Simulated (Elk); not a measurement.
Eigenvalues along a path: a virtual crystal with nuclear charges 19.69

```
cell (Å)
  -2.3893 2.3893 2.3893
  2.3893 -2.3893 2.3893
  2.3893 2.3893 -2.3893
atom  nuclear charge  fractional position
  1  19.69  0.0000 0.0000 0.0000
```

The cell is a prototype at a set volume, not relaxed; it needn't be the stable phase.

Computed with Elk 11.2.3 (with local patches); functional PBE, scalar-relativistic. Settings: a Γ-centred 11×11×11 k mesh, Fermi–Dirac smearing of 0.082 eV, R·Kmax = 7.5, lmax = 8, sphere radii Z=19.69 2.60 bohr, no spin polarisation. Methods: all-electron APW+lo with Dirac cores.

Fractional nuclear charges stand for the mean of neighbouring elements (virtual-crystal approximation).

Elk's basis wasn't converged run by run.

Path points, in fractions of the reciprocal vectors: Γ (0.000, 0.000, 0.000), H (0.500, -0.500, 0.500), N (0.000, 0.000, 0.500), P (0.250, 0.250, 0.250). The distance column jumps between branches of the path. Levels in eV from the Fermi level; bands 2 to 10, counted from the lowest band of the run. The gap is zero.

```
# k(1/Å) point b2 b3 b4 b5 b6 b7 b8 b9 b10
0.000 Γ -21.01 -21.01 -21.01 -3.40 2.77 2.77 2.77 3.71 3.71
0.131 - -21.01 -21.01 -21.01 -3.32 2.74 2.74 2.81 3.60 3.75
0.263 - -21.02 -21.02 -21.02 -3.10 2.65 2.65 2.91 3.28 3.85
0.394 - -21.03 -21.02 -21.02 -2.74 2.55 2.55 2.84 3.07 3.96
0.526 - -21.04 -21.03 -21.03 -2.25 2.36 2.48 2.48 3.29 3.97
0.657 - -21.05 -21.04 -21.04 -1.65 1.88 2.48 2.48 3.54 3.79
0.789 - -21.06 -21.05 -21.05 -0.99 1.46 2.54 2.54 3.43 3.81
0.920 - -21.06 -21.06 -21.06 -0.32 1.11 2.70 2.70 3.09 4.06
1.052 - -21.07 -21.06 -21.06 0.24 0.86 2.92 2.92 2.98 4.27
1.183 - -21.07 -21.07 -21.07 0.56 0.70 3.15 3.18 3.18 4.42
1.315 H -21.07 -21.07 -21.07 0.64 0.64 3.32 3.32 3.32 4.46
1.448 - -21.07 -21.07 -21.07 0.60 0.66 2.97 3.17 3.39 4.47
1.580 - -21.07 -21.06 -21.06 0.49 0.65 2.47 2.86 3.55 4.50
1.713 - -21.08 -21.06 -21.05 0.35 0.47 2.30 2.54 3.73 4.55
1.846 - -21.08 -21.05 -21.03 0.13 0.22 2.26 2.51 3.87 4.59
1.979 - -21.09 -21.04 -21.02 -0.20 0.12 2.05 2.92 3.94 4.64
2.112 - -21.09 -21.04 -21.02 -0.42 0.06 1.91 3.35 3.97 4.67
2.245 N -21.09 -21.04 -21.01 -0.49 0.04 1.87 3.54 3.98 4.68
2.377 - -21.09 -21.04 -21.01 -0.98 0.51 1.90 3.57 3.95 4.48
2.510 - -21.08 -21.03 -21.01 -1.64 1.12 2.01 3.60 3.87 4.07
2.643 - -21.06 -21.03 -21.01 -2.23 1.68 2.17 3.56 3.64 3.79
2.776 - -21.04 -21.02 -21.01 -2.73 2.18 2.37 3.27 3.52 3.74
2.909 - -21.03 -21.02 -21.01 -3.09 2.55 2.56 3.00 3.53 3.71
3.042 - -21.02 -21.01 -21.01 -3.32 2.72 2.73 2.83 3.64 3.71
3.174 Γ -21.01 -21.01 -21.01 -3.40 2.77 2.77 2.77 3.71 3.71
3.308 - -21.02 -21.01 -21.01 -3.32 2.72 2.72 2.84 3.68 3.68
3.442 - -21.03 -21.01 -21.01 -3.09 2.53 2.53 3.03 3.63 3.63
3.576 - -21.04 -21.02 -21.02 -2.71 2.23 2.23 3.33 3.66 3.66
3.710 - -21.06 -21.02 -21.02 -2.21 1.87 1.87 3.71 3.73 3.73
3.844 - -21.07 -21.03 -21.03 -1.59 1.52 1.52 3.83 3.83 4.10
3.978 - -21.07 -21.03 -21.03 -0.89 1.21 1.21 3.92 3.92 4.11
4.112 - -21.07 -21.04 -21.04 -0.17 0.95 0.95 3.42 3.99 3.99
4.246 - -21.06 -21.05 -21.05 0.46 0.74 0.74 2.92 4.02 4.02
4.313 P -21.05 -21.05 -21.05 0.66 0.66 0.66 2.85 4.03 4.03
4.380 - -21.05 -21.05 -21.04 0.59 0.59 0.76 2.92 4.02 4.02
4.514 - -21.06 -21.06 -21.03 0.49 0.49 0.75 3.34 3.97 3.97
4.648 - -21.06 -21.06 -21.02 0.45 0.45 0.72 3.81 3.86 3.86
4.782 - -21.07 -21.07 -21.02 0.45 0.45 0.83 3.69 3.69 4.17
4.916 - -21.07 -21.07 -21.03 0.48 0.48 1.11 3.53 3.53 4.42
5.050 - -21.07 -21.07 -21.04 0.54 0.54 1.58 3.39 3.39 4.59
5.184 - -21.07 -21.07 -21.06 0.59 0.59 2.20 3.32 3.32 4.68
5.318 - -21.07 -21.07 -21.07 0.63 0.63 2.90 3.31 3.31 4.56
5.452 H -21.07 -21.07 -21.07 0.64 0.64 3.32 3.32 3.32 4.46
6.590 P -21.05 -21.05 -21.05 0.66 0.66 0.66 2.85 4.03 4.03
6.656 - -21.06 -21.05 -21.04 0.54 0.61 0.79 2.92 4.02 4.02
6.788 - -21.07 -21.05 -21.03 0.31 0.33 1.09 3.34 3.99 4.02
6.919 - -21.08 -21.04 -21.02 -0.05 0.19 1.40 3.62 4.01 4.24
7.051 - -21.09 -21.04 -21.02 -0.33 0.09 1.68 3.60 3.99 4.75
7.182 - -21.09 -21.04 -21.01 -0.47 0.04 1.84 3.55 3.98 4.69
7.248 N -21.09 -21.04 -21.01 -0.49 0.04 1.87 3.54 3.98 4.68
```

Time and hardware: the Elk run behind this took 15 s on one thread of Arm Neoverse N1. The command was `OMP_NUM_THREADS=1 elk`. The host was shared with other jobs, which can slow a run.
